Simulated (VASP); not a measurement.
# CsBr (Fm-3m) in VASP: a series of runs

One crystal, CsBr, is run at these levels: r2SCAN, HSE06; tasks: single point.

Everything below comes from runs of VASP 6.6.1. Logs are shortened: lines on timing, memory, paths and dates and some standing lists are left out, and cuts for length are marked.

## 1. Starting point

Symmetry: Fm-3m, No. 225, cubic system. The conventional cell has a = 7.314 Å, b = 7.314 Å, c = 7.314 Å, α = 90.00°, β = 90.00°, γ = 90.00°. Around Cs (site symmetry m-3m) lie 6 Br at 3.66 Å. Br (site symmetry m-3m) is surrounded by 6 Cs at 3.66 Å.

The cell was built by a generator and needn't be a form met in nature.

## 2. Single point, r2SCAN

POSCAR

```
CsBr
1.0
    0.0000000000      3.6569616476      3.6569616476
    3.6569616476      0.0000000000      3.6569616476
    3.6569616476      3.6569616476      0.0000000000
Cs Br
1 1
Direct
    0.0000000000      0.0000000000      0.0000000000
    0.5000000000      0.5000000000      0.5000000000
```

INCAR.step1

```
SYSTEM = CsBr
ALGO = Normal ; EDIFF = 1E-4
ENCUT = 520 ; GGA = PE
ISMEAR = 0 ; LASPH = .True.
LCHARG = .False. ; LREAL = .False.
LWAVE = .True. ; NBANDS = 15
NELM = 100 ; PREC = Accurate
SIGMA = 0.01
```

INCAR.step2

```
SYSTEM = CsBr
ALGO = Normal ; EDIFF = 1E-6
ENCUT = 520 ; ISIF = 2
ISMEAR = 0 ; ISTART = 1
LASPH = .True. ; LCHARG = .False.
LMIXTAU = .True. ; LREAL = .False.
LWAVE = .False. ; METAGGA = R2SCAN
NBANDS = 15 ; NELM = 100
PREC = Accurate ; SIGMA = 0.01
```

KPOINTS

```
k-points
0
Gamma
  4 4 4
  0 0 0
```

Potentials or basis: VASP PAW PBE potentials, release 64 (Cs_sv, Br).

Started as:

```sh
$ cat potpaw_PBE.64/Cs_sv/POTCAR potpaw_PBE.64/Br/POTCAR > POTCAR
$ cp INCAR.step1 INCAR
$ mpirun -np 1 vasp_std > vasp.out
$ cp INCAR.step2 INCAR
$ mpirun -np 1 vasp_std > vasp.out
```

OUTCAR:

```text
SYSTEM = CsBr
   EDIFF = 1E-6
   ENCUT = 520
   ISIF = 2
   ISMEAR = 0
   ISTART = 1
   LASPH = .True.
   LREAL = .False.
   METAGGA = R2SCAN
   NELM = 100
   PREC = Accurate

 ion  position               nearest neighbor table
   1  0.000  0.000  0.000-
   2  0.500  0.500  0.500-

  LATTYP: Found a face centered cubic cell.
 ALAT       =     7.3139232952

  Lattice vectors:

 A1 = (   0.0000000000,   3.6569616476,   3.6569616476)
 A2 = (   3.6569616476,   0.0000000000,   3.6569616476)
 A3 = (   3.6569616476,   3.6569616476,   0.0000000000)

Analysis of symmetry for initial positions (statically):
=====================================================================
 Subroutine PRICEL returns:
 Original cell was already a primitive cell.

 Routine SETGRP: Setting up the symmetry group for a
 face centered cubic supercell.

 Subroutine GETGRP returns: Found 48 space group operations
 (whereof 48 operations were pure point group operations)
 out of a pool of 48 trial point group operations.

The static configuration has the point symmetry O_h .

Analysis of symmetry for dynamics (positions and initial velocities):
=====================================================================
 Subroutine PRICEL returns:
 Original cell was already a primitive cell.

 Routine SETGRP: Setting up the symmetry group for a
 face centered cubic supercell.

 Subroutine GETGRP returns: Found 48 space group operations
 (whereof 48 operations were pure point group operations)
 out of a pool of 48 trial point group operations.

The dynamic configuration has the point symmetry O_h .

 Subroutine INISYM returns: Found 48 space group operations
 (whereof 48 operations are pure point group operations),
 and found     1 'primitive' translations

----------------------------------------------------------------------------------------

                                     Primitive cell

  volume of cell :      97.8118

  direct lattice vectors                    reciprocal lattice vectors
     0.000000000  3.656961648  3.656961648    -0.136725525  0.136725525  0.136725525
     3.656961648  0.000000000  3.656961648     0.136725525 -0.136725525  0.136725525
     3.656961648  3.656961648  0.000000000     0.136725525  0.136725525 -0.136725525

  length of vectors
     5.171724759  5.171724759  5.171724759     0.236815555  0.236815555  0.236815555

  position of ions in fractional coordinates (direct lattice)
     0.000000000  0.000000000  0.000000000
     0.500000000  0.500000000  0.500000000

  ion indices of the primitive-cell ions
   primitive index   ion index
                 1           1
                 2           2

----------------------------------------------------------------------------------------

 KPOINTS: k-points

Automatic generation of k-mesh.
 Grid dimensions read from file:
 generate k-points for:    4    4    4

 Generating k-lattice:

  Cartesian coordinates                     Fractional coordinates (reciprocal lattice)
    -0.034181381  0.034181381  0.034181381     0.250000000  0.000000000  0.000000000
     0.034181381 -0.034181381  0.034181381     0.000000000  0.250000000  0.000000000
     0.034181381  0.034181381 -0.034181381     0.000000000  0.000000000  0.250000000

  Length of vectors
     0.059203889  0.059203889  0.059203889

  Shift w.r.t. Gamma in fractional coordinates (k-lattice)
     0.000000000  0.000000000  0.000000000

 Subroutine IBZKPT returns following result:
 ===========================================

 Found      8 irreducible k-points:

 Following reciprocal coordinates:
            Coordinates               Weight
  0.000000  0.000000  0.000000      1.000000
  0.250000  0.000000  0.000000      8.000000
  0.500000  0.000000  0.000000      4.000000
  0.250000  0.250000  0.000000      6.000000
  0.500000  0.250000  0.000000     24.000000
 -0.250000  0.250000  0.000000     12.000000
  0.500000  0.500000  0.000000      3.000000
 -0.250000  0.500000  0.250000      6.000000
   k-points           NKPTS =      8   k-points in BZ     NKDIM =      8   number of bands    NBANDS=     15
   number of dos      NEDOS =    301   number of ions     NIONS =      2
   total plane-waves  NPLWV =  64000
   dimension x,y,z NGX =    40 NGY =   40 NGZ =   40
   dimension x,y,z NGXF=    80 NGYF=   80 NGZF=   80
   ions per type =               1   1
   NGX,Y,Z   is equivalent  to a cutoff of  12.86, 12.86, 12.86 a.u.
   NGXF,Y,Z  is equivalent  to a cutoff of  25.72, 25.72, 25.72 a.u.
 SYSTEM =  CsBr
   PREC   = accura    normal or accurate (medium, high low for compatibility)
   ISTART =      1    job   : 0-new  1-cont  2-samecut
   ICHARG =      0    charge: 1-file 2-atom 10-const
   ISPIN  =      1    spin polarized calculation?
   LNONCOLLINEAR =      F non collinear calculations
   LSORBIT =      F    spin-orbit coupling
   LASPH  =      T    aspherical Exc in radial PAW
   ENCUT  =  520.0 eV  38.22 Ry    6.18 a.u.   9.62  9.62  9.62*2*pi/ulx,y,z
   NELM   =    100;   NELMIN=  2; NELMDL=  0     # of ELM steps
   EDIFF  = 0.1E-05   stopping-criterion for ELM
   LREAL  =      F    real-space projection
   EDIFFG = 0.1E-04   stopping-criterion for IOM
   NSW    =      0    number of steps for IOM
   IBRION =     -1    ionic relax: 0-MD 1-quasi-New 2-CG
   NFREE  =      0    steps in history (QN), initial steepest desc. (CG)
   ISIF   =      2    stress and relaxation
   ISYM   =      2    0-nonsym 1-usesym 2-fastsym
   POTIM  = 0.5000    time-step for ionic-motion
   TEBEG  =    0.0;   TEEND  =   0.0 temperature during run
   PSTRESS=    0.0 pullay stress
   NELECT =      16.0000    total number of electrons
   NUPDOWN=      -1.0000    fix difference up-down
   EMIN   =  10.00;   EMAX   =-10.00  energy-range for DOS
   EFERMI =   0.00;   METHOD = LEGACY
   ISMEAR =     0;   SIGMA  =   0.01  broadening in eV -4-tet -1-fermi 0-gaus
   EFERMI_NEDOS =   21; number of points for ismear=-14 and -15
   IALGO  =     38    algorithm
   IMIX   =      4    mixing-type and parameters
     AMIX     =   0.40;   BMIX     =  1.00
     AMIX_MAG =   1.60;   BMIX_MAG =  1.00
  volume/ion in A,a.u.               =      48.91       330.03
  Fermi-wavevector in a.u.,A,eV,Ry     =   0.895333  1.691933 10.906710  0.801621
  Thomas-Fermi vector in A             =   2.017651
   LORBIT       =      0    0 simple, 1 ext, 2 COOP (PROOUT), +10 PAW based schemes
   METAGGA = R2SCAN    functional components
   LHFCALC =     F    Hartree Fock is set to
   AEXX    =    0.0000 exact exchange contribution
   IVDW    =     0    specifies the selected vdW correction
   LEPSILON=     F    determine dielectric tensor
   LRPA    =     F    only Hartree local field effects (RPA)
 non-spin polarized calculation
 Gauss-broadening in eV      SIGMA  =   0.01
  energy-cutoff  :      520.00
  volume of cell :       97.81
 maximum number of plane-waves:      2685
 NGX is ok and might be reduce to    40
   NGX = 19   NGY = 19   NGZ = 19

 number of electron      15.9999998 magnetization

 Free energy of the ion-electron system (eV)
  ---------------------------------------------------
  ext. energy  EPLUGINS =         0.00000000
  ---------------------------------------------------
  free energy    TOTEN  =       -42.31438185 eV

  energy without entropy =      -42.31438185  energy(sigma->0) =      -42.31438185

 E-fermi :  -1.8611     XC(G=0):  -7.3819

 val. band max:       -1.9684080542   @ k =   0.0000   0.0000   0.0000
 cond. band min:       2.9254151115   @ k =   0.0000   0.0000   0.0000
 fundamental gap:      4.8938231657
 Fermi energy:        -1.8610501042

 k-point     1 :       0.0000    0.0000    0.0000
  band No.  band energies     occupation
      1     -21.8387      2.00000
      2     -14.4262      2.00000
      3      -8.2273      2.00000
      4      -8.2273      2.00000
      5      -8.2273      2.00000
      6      -1.9684      2.00000
      7      -1.9684      2.00000
      8      -1.9684      2.00000
      9       2.9254      0.00000
     10       5.0392      0.00000
     11       5.0392      0.00000
     12       5.0392      0.00000
     13       5.9766      0.00000
     14       5.9766      0.00000
     15       8.2974      0.00000

 k-point     2 :       0.2500    0.0000    0.0000
  band No.  band energies     occupation
      1     -21.8282      2.00000
      2     -14.4462      2.00000
      3      -8.2530      2.00000
      4      -8.2301      2.00000
      5      -8.2301      2.00000
      6      -2.3437      2.00000
      7      -2.1437      2.00000
      8      -2.1437      2.00000
      9       4.0736      0.00000
     10       4.9011      0.00000
     11       5.6870      0.00000
     12       5.6870      0.00000
     13       6.8267      0.00000
     14       6.8267      0.00000
     15       9.8944      0.00000

 k-point     3 :       0.5000    0.0000    0.0000
  band No.  band energies     occupation
      1     -21.8176      2.00000
      2     -14.4663      2.00000
      3      -8.2791      2.00000
      4      -8.2328      2.00000
      5      -8.2328      2.00000
      6      -2.6469      2.00000
      7      -2.3055      2.00000
      8      -2.3055      2.00000
      9       5.2110      0.00000
     10       5.3708      0.00000
     11       6.8211      0.00000
     12       6.8211      0.00000
     13       8.5380      0.00000
     14       8.5382      0.00000
     15       8.6227      0.00000
[... 55 lines left out ...]
 k-point     7 :       0.5000    0.5000    0.0000
  band No.  band energies     occupation
      1     -21.8126      2.00000
      2     -14.4218      2.00000
      3      -8.5179      2.00000
      4      -8.3430      2.00000
      5      -8.3430      2.00000
      6      -2.0879      2.00000
      7      -1.9964      2.00000
      8      -1.9964      2.00000
      9       3.5222      0.00000
     10       5.4489      0.00000
     11       6.9339      0.00000
     12       7.0704      0.00000
     13       7.5755      0.00000
     14       8.0860      0.00000
     15       8.0860      0.00000

 k-point     8 :      -0.2500    0.5000    0.2500
  band No.  band energies     occupation
      1     -21.8121      2.00000
      2     -14.4362      2.00000
      3      -8.4311      2.00000
      4      -8.4311      2.00000
      5      -8.2359      2.00000
      6      -2.3593      2.00000
      7      -2.0654      2.00000
      8      -2.0654      2.00000
      9       4.8631      0.00000
     10       4.8631      0.00000
     11       6.1766      0.00000
     12       7.0526      0.00000
     13       8.1133      0.00000
     14       8.3124      0.00000
     15       9.4999      0.00000

------------------------ aborting loop because EDIFF is reached ----------------------------------------

  FORCE on cell =-STRESS in cart. coord.  units (eV):
  Direction    XX          YY          ZZ          XY          YZ          ZX
  --------------------------------------------------------------------------------------
  -------------------------------------------------------------------------------------
  Total        0.0235805      0.0235805      0.0235805     -0.0000000     -0.0000000      0.0000000
  in kB        0.3862529      0.3862529      0.3862529     -0.0000000     -0.0000000      0.0000000
  external PRESSURE =       0.3862529 kB  Pullay stress =       0.0000000 kB

 VOLUME and BASIS-vectors are now :
 -----------------------------------------------------------------------------
  energy-cutoff  :      520.00
  volume of cell :       97.81
      direct lattice vectors                 reciprocal lattice vectors
     0.000000000  3.656961648  3.656961648    -0.136725525  0.136725525  0.136725525
     3.656961648  0.000000000  3.656961648     0.136725525 -0.136725525  0.136725525
     3.656961648  3.656961648  0.000000000     0.136725525  0.136725525 -0.136725525

 POSITION                                       TOTAL-FORCE (eV/Angst)
 -----------------------------------------------------------------------------------
      0.00000      0.00000      0.00000        -0.000000      0.000000      0.000000
      3.65696      3.65696      3.65696         0.000000      0.000000     -0.000000
 -----------------------------------------------------------------------------------
    total drift:                                0.000000     -0.000000      0.000000

  FREE ENERGIE OF THE ION-ELECTRON SYSTEM (eV)
  ---------------------------------------------------
  free  energy   TOTEN  =       -42.3143818468 eV

  energy  without entropy=      -42.3143818468  energy(sigma->0) =      -42.31438185
```

Wall time 43 s (1 thread of Intel Xeon 6975P-C (Granite Rapids), shared host); peak memory 0.25 GiB.

Results:

```
Free energy            : -42.3144 eV
Pressure               : 0.0 GPa
Band gap on the k mesh : 4.89 eV, direct
```

Caveat: the PAW data sets were made with another functional, which shifts forces and pressure a little; spin-orbit coupling is left out, which moves the levels of the heavy elements. r2SCAN opens gaps a little over a GGA but as a rule still falls short of measured ones.

## 3. Single point, HSE06

POSCAR is that of step 2.

INCAR.step1

```
SYSTEM = CsBr
PREC = Accurate
ENCUT = 520
EDIFF = 1E-5
ISMEAR = 0
SIGMA = 0.01
LREAL = .FALSE.
LASPH = .TRUE.
NELM = 100
ALGO = Normal
ISIF = 2
LWAVE = .TRUE.
LCHARG = .FALSE.
NBANDS = 15
GGA = PE
```

INCAR.step2

```
SYSTEM = CsBr
PREC = Accurate
ENCUT = 520
EDIFF = 1E-6
ISMEAR = 0
SIGMA = 0.01
LREAL = .FALSE.
LASPH = .TRUE.
NELM = 100
ALGO = Normal
ISIF = 2
LWAVE = .FALSE.
LCHARG = .FALSE.
GGA = PE
LHFCALC = .TRUE.
HFSCREEN = 0.2079
PRECFOCK = Normal
NBANDS = 15
ISTART = 1
```

KPOINTS

```
Automatic mesh
0
G
  4 4 4
  0 0 0
```

Potentials or basis: VASP PAW PBE potentials, release 64 (Cs_sv, Br).

Started as:

```sh
$ cat potpaw_PBE.64/Cs_sv/POTCAR potpaw_PBE.64/Br/POTCAR > POTCAR
$ cp INCAR.step1 INCAR
$ mpirun -np 1 vasp_std > vasp.out
$ cp INCAR.step2 INCAR
$ mpirun -np 1 vasp_std > vasp.out
```

It took 7 min on 1 thread of Intel Xeon 6975P-C (Granite Rapids), shared host; peak memory 0.35 GiB.

The run converged. Its results:

- Free energy: -7.0692 eV
- Pressure: 0.2 GPa
- Band gap on the k mesh: 5.46 eV, direct

Levels at points of the mesh, in eV from the valence-band top:
```csv
k point,band 5,band 6,band 7,band 8,band 9,band 10,band 11,band 12
"(0.00, 0.00, 0.00)",-6.42,0.00,0.00,0.00,5.46,7.67,7.67,7.67
"(0.50, 0.00, 0.00)",-6.42,-0.71,-0.36,-0.36,7.90,8.03,9.49,9.49
"(0.50, 0.50, 0.00)",-6.55,-0.12,-0.03,-0.03,6.20,7.93,9.48,9.79
```

Caveat: the PAW data sets were made with another functional, which shifts forces and pressure a little; spin-orbit coupling is left out, which moves the levels of the heavy elements.
